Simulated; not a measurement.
## Kick test of a cell of Al₃Ni

It was reached by relaxing an invented guess, and it needn't be the stable form of this composition.

These are results of an electronic-structure code, DFT PBE, scalar-relativistic, plane waves, PAW, not measurements. Cutoff 420 eV; k points 10×10×16 on the computed 4-atom cell (Γ-centred); Gaussian smearing, width 0.10 eV; no spin polarisation.

The cell below (4 atoms, space group Cmmm (No. 65)) is relaxed within its symmetry.

```
Al Ni
1.0
     2.62649   -3.79736    0.00000
     2.62649    3.79736    0.00000
     0.00000    0.00000    2.86032
Al Ni
3 1
Direct
  0.00000 0.50000 0.50000
  0.50000 0.00000 0.50000
  0.50000 0.50000 0.00000
  0.00000 0.00000 0.00000
```

For the test a repeat of it with 8 atoms (edges 4.62, 4.62, 5.72 Å) was strained at random (σ = 1.5 % a component), the atoms were moved at random (σ = 0.15 Å), and all was relaxed again on a coarse 6×6×4 mesh (in the run’s order of axes) with 0.20 eV smearing, with no symmetry imposed.

Trial moments died out on the coarse mesh, so the last step has no spin; another magnetic start might hold.

**Question.** Is the structure stable against such a distortion?

**Answer.** It returns, within 2 meV/atom of the unmoved cell on that mesh and with the same symmetry when read at 0.1 Å (C2/m at 0.01 Å, so small strains and shifts remain). No instability shows in this cell; modes of other wave vectors, which need another repeat, aren't tested.

Wall-clock times with 4 to 8 atoms in the input, where recorded: PBE single point (2 runs), 17 to 18 s each; PBE cell relaxation (2 runs), 5.4 to 5.6 min each. They ran on one thread of Intel Xeon at 2.5 GHz (Skylake/Cascade Lake). The times give a sense of scale, and aren't a controlled comparison. The hosts were shared, and the program was a development build.
